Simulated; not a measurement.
An input:

```yaml
crystal:
  lattice:
    - [0.0, 2.2799932861, 2.2799932861]
    - [2.2799932861, 0.0, 2.2799932861]
    - [2.2799932861, 2.2799932861, 0.0]
  atoms:
    - { symbol: Sc, position: [0.0, 0.0, 0.0] }
hamiltonian:
  xc: pbesol
  pseudopotentials:
    kind: paw
    paw:
      Sc: "pseudopotentials/Sc.paw"
basis:
  ecutwfc: 420
  fft_grid_basis: typed
kpoints:
  mp_grid: { grid: [19, 19, 19], shift: [0, 0, 0] }
magnetization:
  spin_polarized: false
scf:
  occupations: { method: fermi_dirac, width: 0.1 }
```

and its output:

```
Warning: the record states the generating functional pbe (its physics header spells it `PBE`), which answers neither for hamiltonian.xc's functional nor for the pbesol family's — results may be inconsistent (PPs are generated against a specific XC)
Engine: dft, aarch64-unknown-linux-gnu
Pseudopotentials: kind: paw
Pseudopotential: Sc, paw, valence charge 11, recommended cutoff 420 eV (normal) 
Functional definition: PBEsol
  exchange = pbesol_x
  correlation = pbesol_c
Crystal: 1 atoms, lattice volume = 23.704 Å³
Basis set: ecut = 420 eV, 459 PW (Γ)
Bands: 10, of which v1, the nominal top of the filled ones, is band 6 counted from 1 (5 counted from 0)
Symmetry: 48 space group operations
Space group: Fm-3m (ITA 225), of the structure as read, at distance tolerance 2.9e-5 Å
k-points: 220 of 6859
Non-local potential: Sc, projectors of the file, l = 0: 3, l = 1: 2, l = 2: 3, l = 3: 1
PAW form: soft (Blöchl's): semilocal exchange-correlation on the pseudo side does not see the compensation charge
PAW frozen core: Sc, regenerated for the run's functional, and the local potential with it (the file was generated under x = pbe(κ = 0.804, μ = 0.2195149727645171), c = pbe(β = 0.06672455060314922))
PAW one-centre angular grid: Sc, 590 points (default); XC on 64 Gauss nodes
Initial density: superposition of atomic densities (neutral atoms: chi_scale 0, normalization atom), corrected by the library's trained network
Initial wavefunctions: pseudopotential atomic-orbital guess
Functional: x = pbesol(κ = 0.804, μ = 0.12345679012345678), c = pbesol(β = 0.046)
SCF iter   1: F=—  HF=-2111.353977 eV  |F-HF|=—  |Δ(HF+E_count)|=         —  Δρ=3.47e-3  dr2=2.16e-3  ethr=1.77e-3  ⟨swp⟩=4.2  Hψ=11253  notcnv=0
SCF iter   2: F=—  HF=-2111.352902 eV  |F-HF|=—  |Δ(HF+E_count)|=   1.07e-3  Δρ=1.40e-3  dr2=3.36e-4  ethr=1.96e-5  ⟨swp⟩=2.0  Hψ=4896  notcnv=0
SCF iter   3: F=—  HF=-2111.352834 eV  |F-HF|=—  |Δ(HF+E_count)|=   6.86e-5  Δρ=2.31e-4  dr2=7.08e-6  ethr=3.06e-6  ⟨swp⟩=2.4  Hψ=3478  notcnv=0
SCF iter   4: F=—  HF=-2111.352838 eV  |F-HF|=—  |Δ(HF+E_count)|=   4.29e-6  Δρ=6.25e-5  dr2=7.12e-7  ethr=6.44e-8  ⟨swp⟩=2.2  Hψ=3312  notcnv=0
iter 5 did not close the SCF: its close was put off for the readings that it lacked (scf_convergence_deferred on its scf_iter line)
SCF iter   5: F=-2111.352838 eV  HF=-2111.352838 eV  |F-HF|=2.74e-10  |Δ(HF+E_count)|=   1.43e-7  Δρ=6.85e-6  dr2=4.42e-9  ethr=6.48e-9  ⟨swp⟩=2.8  Hψ=3707  notcnv=0
SCF iter   6: F=-2111.352838 eV  HF=-2111.352838 eV  |F-HF|=5.91e-12  |Δ(HF+E_count)|=   1.08e-9  Δρ=3.91e-7  dr2=1.54e-11  ethr=4.01e-11  ⟨swp⟩=1.0  Hψ=5658  notcnv=0
SCF 1 converged in 6 iterations: F = -2111.352838 eV  dr2 = 1.54e-11
SCF converged after 6 iterations
Free energy (F): -2111.352838 eV
Harris-Foulkes:  -2111.352838 eV  (|F-HF|=5.91e-12)
Internal energy: -2111.292410 eV  (E = F + TS)
E sigma→0 (E₀):  -2111.322624 eV
Entropy (-TS):   -0.060427 eV (-60.427 meV/atom)
Fermi energy:    9.665664 eV
--- Per-component energies (eV) ---
  E_band       = -162.586256
  E_kinetic    = 260.739666
  E_local      = -827.651398  (includes V_loc(G=0)·N_el)
  E_nonlocal   = 84.690241
  E_hartree    = 282.012092
  E_xc         = -103.111447
  E_vxc        = -128.247417  (∫ρ·V_xc dr)
  E_paw        = -932.169620  (= ΣΔE_a)
  E_vpaw       = -116.141650  (= ΣTr[D̂ρ^β])
  E_aug_tail   = 0.000010  (compensation charges beyond the density's cutoff)
  E_ewald      = -875.930979
  E_core_change = 0.129025  (= ΣΔE_core)
  E_smearing   = -0.060427  (= −TS)
  E_closure    = 0.000000  (closes the sum)
  Σ components = -2111.352838   (vs F -2111.352838, Δ=0.00e0)
```

The run behind this took 1.4 s of wall time on 2 threads (processor not recorded). The program was a development build.
